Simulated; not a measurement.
# Computed properties of CaFCl (Janus 2H monolayer)

All numbers come from a plane-wave code. Note: simulated data, non-magnetic, for a generated structure that need not be the stable one.

Structure: CaFCl as a Janus 2H monolayer, at its r2SCAN minimum. The sheet's in-plane cell has a = 3.631 Å, b = 3.631 Å (γ = 120.0°), and its outermost atoms lie 2.80 Å apart along the normal. Ca is surrounded by 3 F at 2.35 Å and 3 Cl at 2.72 Å; F is surrounded by 3 Ca at 2.35 Å and 1 Cl at 2.80 Å; Cl is surrounded by 3 Ca at 2.72 Å and 1 F at 2.80 Å.

```
CELL_PARAMETERS angstrom
3.63132 0.00000 0.00000
-1.81566 3.14482 0.00000
0.00000 0.00000 29.96617
ATOMIC_POSITIONS crystal
Ca 0.33333 0.66667 0.30777
F 0.66667 0.33333 0.34339
Cl 0.66667 0.33333 0.24986
```
Two periodic directions, a and b.

Relaxed lattice by functional, symmetry kept:
```json
{"functional": "PBE", "k mesh": "12×12×1", "a (Å)": "3.664", "thickness (Å)": "2.82"}
{"functional": "r2SCAN", "k mesh": "12×12×1", "a (Å)": "3.631", "thickness (Å)": "2.80"}
{"functional": "PBEsol", "k mesh": "12×12×1", "a (Å)": "3.600", "thickness (Å)": "2.79"}
{"functional": "LDA", "k mesh": "12×12×1", "a (Å)": "3.536", "thickness (Å)": "2.76"}
{"functional": "HSE06", "k mesh": "6×6×1", "a (Å)": "3.649", "thickness (Å)": "2.80"}
```

On this one geometry the levels give:
```json
{"level": "LDA", "k mesh": "12×12×1", "gap (eV)": "4.40", "kind": "direct", "edges": "Γ", "least direct gap (eV)": "4.40"}
{"level": "PBE", "k mesh": "12×12×1", "gap (eV)": "4.63", "kind": "direct", "edges": "Γ", "least direct gap (eV)": "4.63"}
{"level": "r2SCAN", "k mesh": "12×12×1", "gap (eV)": "5.18", "kind": "indirect", "edges": "Γ → M", "least direct gap (eV)": "5.19"}
{"level": "HSE06", "k mesh": "6×6×1", "gap (eV)": "5.83", "kind": "direct", "edges": "Γ", "least direct gap (eV)": "5.83"}
{"level": "PBE0", "k mesh": "6×6×1", "gap (eV)": "6.55", "kind": "direct", "edges": "Γ", "least direct gap (eV)": "6.55"}
{"level": "LC-ωPBE", "k mesh": "6×6×1 alone", "gap (eV)": "10.53", "kind": "direct", "edges": "Γ", "least direct gap (eV)": "10.53"}
{"level": "Hartree-Fock", "k mesh": "6×6×1", "gap (eV)": "10.73", "kind": "direct", "edges": "Γ", "least direct gap (eV)": "10.73"}
```
PBE: smearing of 0.02 eV; the others have fixed occupations.
Wave cutoffs: 420 eV, 500 eV (r2SCAN).
A mesh marked alone had no extra points solved.

HSE06 gives a direct gap of 5.83 eV at Γ.

r2SCAN covers 46 % of the step from PBE to HSE06, while HSE06 needs about 12 times r2SCAN's cost (on a coarser mesh). Direct and least gap lie within 0.04 eV at some levels, so the kind of gap isn't settled.

The meshes of the hybrids are coarse, so their gaps aren't converged to the digits shown.

Cost: 12 timed runs behind this (inputs of 3 atoms) took 2.3 s to 3 min of wall time each (median 18 s), on 4 threads of AMD EPYC 9R45 (Zen 5). For example: LDA single point, 2.3 s; r2SCAN single point, 5.1 s; PBEsol relaxation, 11 s; PBE relaxation, 20 s; HSE06 single point, 59 s; HSE06 relaxation, 3 min. Launch command: `dft run input.yaml --threads 4 --pin off --max-ram 5529MiB --backend cpu --events-out ev --progress --plain --runs-dir out`. This isn't a like-for-like benchmark. The hosts were shared, so the times are rough. The program was a development build.
